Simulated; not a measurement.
Ordered cells of (Hf,Si)O2 on the anatase lattice and the end members HfO2 and SiO2 in the same lattice type (14.01 and 8.53 Å³ an atom), all relaxed with r2SCAN in a PAW code; x is the share of Si. No spin polarisation and no zero-point or thermal terms; whether a cell exists isn't addressed.

- Hf3SiO8 (Cm, 12 atoms): the symmetry is Cm (No. 8, monoclinic); conventional cell a = 10.837 Å, b = 3.919 Å, c = 7.636 Å, β = 110.7°, 12.64 Å³ an atom. Hf has 6 O at 2.01–2.46 Å; Hf has 6 O at 2.01–2.17 Å; O has 3 Hf at 2.02–2.10 Å; O has 1 Si at 1.75 Å and 2 Hf at 2.01–2.46 Å; O has 3 Hf at 2.01–2.08 Å; O has 3 Hf at 2.02–2.11 Å; Hf has 6 O at 2.02–2.11 Å; Si has 6 O at 1.75–1.99 Å (further sites aren't listed).
- HfSiO4 (C2/m, 12 atoms): it is monoclinic, C2/m (No. 12); a = 10.376 Å, b = 3.745 Å, c = 7.371 Å, β = 111.0° in the conventional setting, 11.14 Å³ an atom. Hf is surrounded by 6 O at 1.99–2.17 Å; O is surrounded by 2 Si at 1.90 Å and 1 Hf at 2.12 Å; O is surrounded by 1 Si at 1.74 Å and 2 Hf at 2.03–2.17 Å; O is surrounded by 1 Si at 1.75 Å and 2 Hf at 1.99 Å; Si is surrounded by 6 O at 1.74–1.90 Å; O is surrounded by 2 Si at 1.77 Å and 1 Hf at 2.07 Å.
- HfSiO4 (I-4m2, 6 atoms): space group I-4m2 (No. 119), tetragonal; a = 3.718 Å, c = 9.761 Å in the conventional setting, 11.24 Å³ an atom. Around Si lie 6 O at 1.73–1.88 Å; around Hf lie 6 O at 1.99–2.16 Å; around O lie 2 Si at 1.88 Å and 1 Hf at 2.16 Å; around O lie 1 Si at 1.73 Å and 2 Hf at 1.99 Å.
- HfSi3O8 (Cm, 12 atoms): it is monoclinic, Cm (No. 8); conventional cell a = 9.672 Å, b = 3.625 Å, c = 7.235 Å, β = 110.8°, 9.88 Å³ an atom. Hf has 6 O at 1.93–2.13 Å; Si has 6 O at 1.78–1.86 Å; O has 3 Si at 1.78–1.86 Å; O has 2 Si at 1.84–1.88 Å and 1 Hf at 2.08 Å; O has 2 Si at 1.73–1.83 Å and 1 Hf at 1.99 Å; O has 3 Si at 1.81–1.86 Å; Si has 6 O at 1.73–1.86 Å; Si has 6 O at 1.69–1.88 Å (further sites aren't listed).

```json
{"cell": "Hf3SiO8 (Cm, 12 atoms)", "x": "0.250", "energy above the end members (meV/atom)": "+108", "volume against the straight line (%)": "0.0"}
{"cell": "HfSiO4 (C2/m, 12 atoms)", "x": "0.500", "energy above the end members (meV/atom)": "+76", "volume against the straight line (%)": "-1.2"}
{"cell": "HfSiO4 (I-4m2, 6 atoms)", "x": "0.500", "energy above the end members (meV/atom)": "+167", "volume against the straight line (%)": "-0.3"}
{"cell": "HfSi3O8 (Cm, 12 atoms)", "x": "0.750", "energy above the end members (meV/atom)": "+154", "volume against the straight line (%)": "-0.2"}
```
The energies are static r2SCAN values for these orderings, counted from the weighted end members.

Cost: 24 timed runs behind this (inputs of 6 to 12 atoms) took 4 s to 1.9 min of wall time each (median 21 s), on 2 to 4 threads of AMD EPYC 7R13 (Zen 3) or Arm Neoverse V1, plus one NVIDIA H100 GPU for 12 of the runs. For example: r2SCAN single point (6 runs), 4 to 24 s each on 2 to 4 threads, plus one NVIDIA H100 GPU for 3 of the runs; r2SCAN relaxation (6 runs), 16 to 55 s each on 2 to 4 threads, plus one NVIDIA H100 GPU for 3 of the runs. This isn't a like-for-like benchmark. The hosts were shared, and the program was a development build.
